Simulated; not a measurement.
Method: DFT PBE, scalar-relativistic, plane waves, PAW. All cells share a 420 eV cutoff and Γ-centred k meshes spaced about 0.3 Å⁻¹ or finer (0.25 for metals, 2π included). No spin polarisation.

Relaxed structures of TlPdN, with energies over the first row. Coordination counts N atoms around Pd and Tl (those within 1.25 times the shortest such distance or 1.15 times the sum of covalent radii; a plus sign parts nearer from farther groups; the shortest distance is added where it is long for a bond; a slash parts the counts of unlike sites).

| # | form | sites | V (Å³/atom) | coordination | ΔE (meV/atom) |
| --- | --- | --- | --- | --- | --- |
| 1 | Pmmm | Tl 1a, 1d; Pd 2r; N 2t | 19.6 | Tl 4 from 3.4 Å/8 from 3.4 Å, Pd 2 | 0 |
| 2 | Immm | Tl 2a; Pd 2c; N 2d | 21.5 | Tl 2+4 from 2.9 Å, Pd 2 | 313 |

A further structure, relaxed alike:

```cif
data_structure
_symmetry_space_group_name_H-M 'P 1'
_symmetry_Int_Tables_number 1
_cell_length_a 3.7595
_cell_length_b 6.1893
_cell_length_c 5.0407
_cell_angle_alpha 90.000
_cell_angle_beta 90.000
_cell_angle_gamma 90.000
_cell_volume 117.29
loop_
_atom_site_label
_atom_site_type_symbol
_atom_site_fract_x
_atom_site_fract_y
_atom_site_fract_z
_atom_site_occupancy
Tl1 Tl 0.00000 0.14324 0.44957 1
Tl2 Tl 0.50000 0.85676 0.94957 1
Pd1 Pd 0.50000 0.55746 0.45000 1
Pd2 Pd 0.00000 0.44254 0.95000 1
N1 N 0.50000 0.40386 0.09428 1
N2 N 0.00000 0.59614 0.59428 1
```

Task: Where does it fall in the ranking, and at what energy?

Result: It is the highest, 373 meV/atom above row 1, with space group Pmn2_1 (No. 31) and 19.5 Å³/atom. Counting N atoms around Pd and Tl, this cell has Tl 3+1 from 2.9 Å, Pd 3 and row 1 has Tl 4 from 3.4 Å/8 from 3.4 Å, Pd 2. Row 1 holds N–N pairs (shortest 1.22 Å); in this cell the shortest N–N distance is 3.36 Å. Around Tl lie 3 N at 2.90–3.06 Å, 4 Pd at 3.13–3.18 Å and 1 N at 3.46 Å; Pd is surrounded by 3 N at 2.03 Å and 4 Tl at 3.13–3.18 Å; N has 3 Pd at 2.03 Å and 3 Tl at 2.90–3.06 Å.

Even the lowest cell shown lies +0.31 eV/atom against the elements' standard structures at this level. Spin–orbit coupling, which can matter for Tl, is left out. Trial moments fell under 0.15 μB along the way in Pmmm, Immm and Pmn2_1; another start might hold them. With atoms moved at random, row 1 (by 18 meV/atom) fell into a lower structure. Row 2 and the further cell had no clear such test and can be saddle points. Some types were kept out of the candidates beforehand, so the set may lack a known form.

Wall time of the runs, where recorded: PBE single point (6 runs, 3 to 6 atoms), 10 to 57 s each on one thread; PBE cell relaxation (3 runs, 3 to 6 atoms), 85 s to 8.2 min each on one thread; PBE phonon run, 5.8 min on 3 threads. They ran on Arm Neoverse V2. Launch command of the longest: `dft run input.yaml --threads 1 --pin off --max-ram 2560MiB --backend cpu --events-out ev --progress --plain --runs-dir out`. This isn't a like-for-like benchmark. The hosts were shared with other jobs. The program was a development build.
